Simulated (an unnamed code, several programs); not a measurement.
CsCdCl₃ built on the cubic perovskite prototype, relaxed with r2SCAN in the unnamed code (plane waves, PAW): the symmetry is Pm-3m (No. 221, cubic); conventional cell a = 5.257 Å, 29.06 Å³ an atom. Cs has 12 Cl at 3.72 Å; Cd has 6 Cl at 2.63 Å; Cl has 2 Cd at 2.63 Å and 4 Cs at 3.72 Å. The cell was then scaled with its shape and fractional coordinates held. The cell comes from a prototype generator: it can be a known phase or a hypothetical one. Spin polarisation is off.

```
V (Å³/atom)  E (meV/atom)
     27.313         13.34
     29.056          0.00
     29.928          2.65
     30.800         10.19
```

Task: Pass a cubic E = c₀ + c₁u + c₂u² + c₃u³, with u = V − 29.274 Å³, through these points.

Result: c₀ = 0.15, c₁ = +1.506, c₂ = 3.707, c₃ = -0.2505 (meV and Å³).

Task: Where is the minimum, and what bulk modulus follows?

Result: dE/du = 0 at u = -0.199, so V₀ = 29.07 Å³. B = V₀ d²E/dV² = 29.07 × (2c₂ + 6c₃u) = 29.07 × 7.713 = 224 meV/Å³, and 1 meV/Å³ is 0.16022 GPa: 36 GPa. A third-order Birch-Murnaghan fit to all five points gives 29.07 Å³ and 36 GPa.

Task: Predict the energy and the pressure at the withheld volume, 28.185 Å³.

Result: With u = -1.089: E ≈ 3.23 meV and P = −dE/dV ≈ +1.20 GPa. The run gives 3.19 meV and, from its stress, +1.19 GPa.

Run times: 5 of the runs behind this (r2SCAN single point; inputs of 5 atoms) took 4.2 to 4.3 s of wall time each (median 4.2 s), on 2 threads of Arm Neoverse V1. Launch command: `dft run input.yaml --threads 2 --pin off --max-ram 3686MiB --backend cpu --events-out ev --progress --plain --runs-dir out`. The hosts were shared, and the unnamed code was a development build.
